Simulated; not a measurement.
# What a trial cell of Be₂Se₃ relaxes into

All numbers below come from an electronic-structure code, DFT PBE, scalar-relativistic, plane waves, PAW. Cutoff 420 eV, Gaussian smearing, Γ-centred meshes. Cell and atoms relax first on a coarse mesh, the cell is then made exact in the group found at 0.06 to 0.08 Å, and last on a converged mesh; the steps can't lower the symmetry of their start. No spin polarisation.

A trial structure of Be₂Se₃ was built thus: random cell by space group and Wyckoff sites (Amm2, No. 38). The dimensions are guesses.

```
Be Se
1.0
     6.89269    0.00000    0.00000
     0.00000    2.08207    3.63844
     0.00000   -2.08207    3.63844
Be Se
2 3
Direct
  0.68260 0.39857 0.39857
  0.31740 0.39857 0.39857
  0.78409 0.77907 0.77907
  0.21591 0.77907 0.77907
  0.50000 0.63438 0.63438
```

Formation energies are uncorrected and refer to the elements' standard structures at the same level.

Q: Which structure results?

A: The symmetry stays Amm2 (No. 38). The volume per atom shrinks by 5.8 %, from 20.9 to 19.7 Å³. The shortest distance stays 2.13 Å (Be–Se). Conventional cell: a = 8.053 Å, b = 3.676 Å, c = 6.647 Å. Be has 1 Se at 2.13 Å and 3 Se at 2.26–2.33 Å; Se on a site of symmetry m is surrounded by 3 Be at 2.26–2.33 Å and 1 Se at 2.65 Å; Se on a site of symmetry mm2 is surrounded by 2 Be at 2.13 Å.

```cif
data_structure
_symmetry_space_group_name_H-M 'Amm2'
_symmetry_Int_Tables_number 38
_cell_length_a 8.0534
_cell_length_b 3.6758
_cell_length_c 6.6466
_cell_angle_alpha 90.000
_cell_angle_beta 90.000
_cell_angle_gamma 90.000
_cell_volume 196.76
loop_
_atom_site_label
_atom_site_type_symbol
_atom_site_symmetry_multiplicity
_atom_site_Wyckoff_symbol
_atom_site_fract_x
_atom_site_fract_y
_atom_site_fract_z
_atom_site_occupancy
Be1 Be 4 c 0.74678 0.00000 0.44171 1
Se1 Se 4 c 0.83574 0.50000 0.27526 1
Se2 Se 2 b 0.50000 0.50000 0.05574 1
```

Q: How does it come out in energy, and is it a metal?

A: The energy over the elements is −0.32 eV/atom. The gap on the 4×10×10 mesh of the 5-atom cell is 0 eV (a metal).

The last run used Gaussian smearing of 0.10 eV. The reference form of Se is held partly by dispersion forces, which this level lacks. A later test with randomly moved atoms led to a structure 103 meV/atom lower, so this end is a saddle point or a shallow minimum. Another cell of the same search, in P1, lies 103 meV/atom lower, so this cell isn't the stable form at this level.

Timing: 3 of the runs behind this (PBE cell relaxation; inputs of 5 to 10 atoms) needed 50 s to 13 min of wall time each, on one thread of Intel Xeon Platinum 8488C (Sapphire Rapids). Launch command: `dft run input.yaml --threads 1 --pin off --max-ram 2560MiB --backend cpu --events-out ev --progress --plain --runs-dir out`. The hosts were shared, so the times are rough. The program was a development build.
